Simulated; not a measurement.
## What DFT gives for Hf$_{4}$CuSi$_{3}$

```yaml
crystal:
  lattice:
    - [-0.03731, 3.77607, -0.11912]
    - [4.84569, -1.93626, 0.11991]
    - [-2.01224, 2.16539, -8.48881]
  atoms:
    - { symbol: Hf, position: [0.06741, 0.84706, 0.65393] }
    - { symbol: Hf, position: [0.86610, 0.16256, 0.38054] }
    - { symbol: Hf, position: [0.71697, 0.33558, 0.85047] }
    - { symbol: Hf, position: [0.23924, 0.69972, 0.16456] }
    - { symbol: Cu, position: [0.00595, 0.02226, 0.01946] }
    - { symbol: Si, position: [0.51484, 0.43129, 0.59987] }
    - { symbol: Si, position: [0.60654, 0.59983, 0.38804] }
    - { symbol: Si, position: [0.48263, 0.83620, 0.86881] }
```

The numbers come from plane-wave PAW DFT: r2SCAN, with U_eff = 4.65 eV on Cu d (all-electron-ortho-atomic projectors), collinear spin, 500 eV, 5×4×2 (shifted by 0.5, 0.5, 0.5 steps) k points, cold occupations (width 0.0367 eV). Nothing was relaxed.

No atom carries over 0.3 μB, and the net moment is 0.27 μB a cell; the state need not be the lowest.

Task: Is the cell too large or too small?

Result: The pressure is -1.5 GPa (compression positive), so with the atoms held at these fractions the cell would first shrink; the forces are large, so a full relaxation may end otherwise. The principal stresses -10.1, 2.2, 3.3 GPa differ, so its shape would change too.

Task: Which element gives electrons and which takes them?

Result: Bader charges in e: Hf +1.10 to +1.25, Cu -0.92, Si -1.46 to -1.17. In the mean Hf gives up most and Si takes most.

Task: Metal or insulator?

Result: It is a metal, with about 5.2 states/eV a cell as the mean within 0.25 eV of the Fermi level, mostly Hf d (77 %).

Task: Where is the largest force?

Result: The largest is on Si6: 6.07 eV/Å, components (-3.07, -4.22, -3.09). It makes 124° with the line to a nearest neighbour, Si7 at 2.24 Å.

Origin: a cell with a point defect, so it need not be a known compound. Caveats: the k mesh is coarse if the cell is a metal; atoms or cell far from equilibrium.

The run behind this (8 atoms in its input) took 6.5 min (wall time) on one thread (processor not recorded). The program was a development build.
